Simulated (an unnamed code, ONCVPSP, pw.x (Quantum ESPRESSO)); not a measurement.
Cu (Z = 29): does the ONCV potential hold in the solid?

ONCVPSP 4.0.1.1 (patched build) input, shortened (lines: element, Z, core and valence counts, functional; n l f; lmax; l rc ep ncon nbas qcut; lloc lpopt rc5 dvloc0; l nproj debl; icmod fcfact rcfact), PBEsol, scalar-relativistic:

```
  Cu 29.00    5    2  -116133      upf
    1    0    2.00
    2    0    2.00
    2    1    6.00
    3    0    2.00
    3    1    6.00
    3    2    9.00
    4    0    2.00
    2
    0    2.30    0.00    4    7    3.60
    1    2.25    0.04    4    8    3.40
    2    1.30    0.00    4    9   11.60
    4    5    0.95    0.00
    0    2    4.00
    1    2    2.60
    2    2    3.20
    3    3.75    1.70
```

In the p channel the program set the typed energies aside and used 0.050, 2.650 Ha.

Atomic tests: cutoffs needed: 56 Ha and 62 Ha (the cutoffs (Ha) at which the residual kinetic energy of the hardest occupied pseudo-wave falls to 1 and 0.1 mHa per electron); ghost test: ghosts flagged at negative energy: s at -16.0 eV; GHOST(+) flagged for p at 91.6 eV; a true bound ghost makes a file unfit for plane-wave use; configuration tests: 1 of 4 tests not solved or not reliable.

Crystal test: bcc Cu in pw.x 7.5, no spin, 16³ k-points, Fermi–Dirac smearing 0.01 Ry, cutoffs 145/580 Ry. The reference is all-electron LAPW (unnamed code) with the same functional, mesh and smearing; V0 and B0 come from Birch–Murnaghan fits to the pressures at five volumes. Errors are pseudo minus all-electron; Δ is the rms difference of the E(V) curves that follow from these fits, minima aligned, over ±6 % about the mean V0. Mesh and smearing are coarse, so the numbers serve the comparison and aren't converged zero-temperature values; the lattice is a test structure that the element need not adopt.

All-electron: a0 = 2.833 Å (V0 = 11.36 Å³/atom), B0 = 165.5 GPa.

How far does the potential miss the all-electron equation of state?

mean pressure error (GPa): -19.68. The pressure does not cross zero within the volumes sampled, so no fit is given. This is a poor potential for the solid. Note: ghosts flagged at negative energy: s at -16.0 eV; GHOST(+) flagged for p at 91.6 eV. A true bound ghost makes a file unfit for plane-wave use. Atomic configuration tests: 1 of 4 tests not solved or not reliable.

```tsv
V (Å³/atom)	P all-electron (GPa)	P pseudo (GPa)
10.804	9.48	-12.13
11.089	4.31	-16.24
11.373	-0.14	-19.76
11.657	-3.97	-22.68
11.942	-7.25	-25.18
```

At the middle volume, how do free energy and pressure move when the wave cutoff is lowered (ecutrho kept at four times it)?

```csv
cutoff (Ry),shift of F (meV/atom),shift of P (GPa)
65,+31095.4,-1290.41
87,+4830.1,-417.10
116,+80.4,-16.40
```

Input at the middle volume:

```
&control
  calculation='scf', prefix='x', pseudo_dir='./', outdir='./tmp', tstress=.true., disk_io='low'
/
&system
  ibrav=0, nat=1, ntyp=1, ecutwfc=145, ecutrho=580, nbnd=13,
  occupations='smearing', smearing='fd', degauss=0.01
/
&electrons
  conv_thr=1e-09, mixing_beta=0.4, electron_maxstep=70
/
ATOMIC_SPECIES
Cu 1.0 Cu.UPF
CELL_PARAMETERS angstrom
  -1.41667974 1.41667974 1.41667974
  1.41667974 -1.41667974 1.41667974
  1.41667974 1.41667974 -1.41667974
ATOMIC_POSITIONS crystal
Cu 0.0000 0.0000 0.0000
K_POINTS automatic
16 16 16 0 0 0
```

```bash
pw.x < Cu.scf.in > Cu.scf.out
```

Lines of the output:

```
Message from routine setup:
     using ibrav=0 with symmetry is DISCOURAGED, use correct ibrav instead
     lattice parameter (alat)  =       4.6369  a.u.
     unit-cell volume          =      76.7488 (a.u.)^3
     number of electrons       =        11.00
     number of Kohn-Sham states=           13
     kinetic-energy cutoff     =     145.0000  Ry
     charge density cutoff     =     580.0000  Ry
     scf convergence threshold =      1.0E-09
     Exchange-correlation= PBESOL
     number of k points=   145  Fermi-Dirac smearing, width (Ry)=  0.0100
     iteration #  1     ecut=   145.00 Ry     beta= 0.40
     total energy              =    -118.85063543 Ry
     estimated scf accuracy    <       3.81641791 Ry
     iteration #  2     ecut=   145.00 Ry     beta= 0.40
     total energy              =    -119.73407939 Ry
     estimated scf accuracy    <       3.27148129 Ry
     iteration #  3     ecut=   145.00 Ry     beta= 0.40
     total energy              =    -119.96143807 Ry
     estimated scf accuracy    <       0.40202132 Ry
     iteration #  4     ecut=   145.00 Ry     beta= 0.40
     total energy              =    -119.99203992 Ry
     estimated scf accuracy    <       0.00176100 Ry
     iteration #  5     ecut=   145.00 Ry     beta= 0.40
     total energy              =    -119.98760028 Ry
     estimated scf accuracy    <       0.02815765 Ry
     iteration #  6     ecut=   145.00 Ry     beta= 0.40
     total energy              =    -120.00271233 Ry
     estimated scf accuracy    <       0.16163582 Ry
     iteration #  7     ecut=   145.00 Ry     beta= 0.40
     total energy              =    -120.01140542 Ry
     estimated scf accuracy    <       0.33457404 Ry
     iteration #  8     ecut=   145.00 Ry     beta= 0.40
     total energy              =    -119.97296740 Ry
     estimated scf accuracy    <       0.69344670 Ry
     [... 7 iterations left out ...]
     iteration # 16     ecut=   145.00 Ry     beta= 0.40
     total energy              =    -119.99314053 Ry
     estimated scf accuracy    <       0.00000470 Ry
     iteration # 17     ecut=   145.00 Ry     beta= 0.40
     total energy              =    -119.99313684 Ry
     estimated scf accuracy    <       0.00006785 Ry
     iteration # 18     ecut=   145.00 Ry     beta= 0.40
     total energy              =    -119.99313871 Ry
     estimated scf accuracy    <       0.00000235 Ry
     iteration # 19     ecut=   145.00 Ry     beta= 0.40
     total energy              =    -119.99313883 Ry
     estimated scf accuracy    <       0.00000006 Ry
     iteration # 20     ecut=   145.00 Ry     beta= 0.40
     total energy              =    -119.99313883 Ry
     estimated scf accuracy    <       0.00000014 Ry
     iteration # 21     ecut=   145.00 Ry     beta= 0.40
     total energy              =    -119.99313884 Ry
     estimated scf accuracy    <          4.7E-09 Ry
     iteration # 22     ecut=   145.00 Ry     beta= 0.40
     total energy              =    -119.99313884 Ry
     estimated scf accuracy    <          4.4E-09 Ry
     iteration # 23     ecut=   145.00 Ry     beta= 0.40
     the Fermi energy is    12.8458 ev
!    total energy              =    -119.99313884 Ry
     estimated scf accuracy    <          4.0E-10 Ry
     smearing contrib. (-TS)   =      -0.01679062 Ry
     The total energy is F=E-TS. E is the sum of the following terms:
     one-electron contribution =     -19.64642379 Ry
     hartree contribution      =      26.88056199 Ry
     xc contribution           =     -44.96828247 Ry
     ewald contribution        =     -82.24220394 Ry
     convergence has been achieved in  23 iterations
          total   stress  (Ry/bohr**3)                   (kbar)     P=     -197.58
```

The run at the middle volume (145 k-points, 23 iterations) took about 3.5 min on one core of a shared host (Neoverse-N1, 64 threads, 124 GiB, load 52).
